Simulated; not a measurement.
Equation of state of nickel, dhcp

Method: DFT, BLYP, plane waves (420 eV) with PAW, scalar-relativistic. (PAW data from PBE, frozen cores regenerated.)

The cell is scaled uniformly from the relaxed one, with fractional coordinates and shape fixed. Energies are extrapolated to zero smearing, pressures are those at the given smearing. Magnetic state: ferromagnetic.

```json
{"V (Å³/atom)": "10.087", "E − E₀ (meV/atom)": "109.3", "P (GPa)": "29.39", "sphere moment (μB)": "0.62"}
{"V (Å³/atom)": "10.546", "E − E₀ (meV/atom)": "43.8", "P (GPa)": "17.12", "sphere moment (μB)": "0.63"}
{"V (Å³/atom)": "11.004", "E − E₀ (meV/atom)": "9.6", "P (GPa)": "7.47", "sphere moment (μB)": "0.64"}
{"V (Å³/atom)": "11.463", "E − E₀ (meV/atom)": "0.0", "P (GPa)": "-0.11", "sphere moment (μB)": "0.65"}
{"V (Å³/atom)": "11.921", "E − E₀ (meV/atom)": "9.6", "P (GPa)": "-6.06", "sphere moment (μB)": "0.67"}
{"V (Å³/atom)": "12.380", "E − E₀ (meV/atom)": "34.3", "P (GPa)": "-10.72", "sphere moment (μB)": "0.69"}
{"V (Å³/atom)": "12.838", "E − E₀ (meV/atom)": "70.7", "P (GPa)": "-14.36", "sphere moment (μB)": "0.71"}
```

Question: Fit a third-order Birch-Murnaghan equation.

Answer: V₀ = 11.44 Å³/atom, B₀ = 168 GPa, B₀′ = 5.1.

Timing: 7 timed runs behind this (BLYP equation of state; inputs of 4 atoms) needed 11 to 19 s of wall time each (median 13 s), on 2 threads of AMD EPYC 7R43 (Zen 3). The hosts were shared, and the program was a development build.
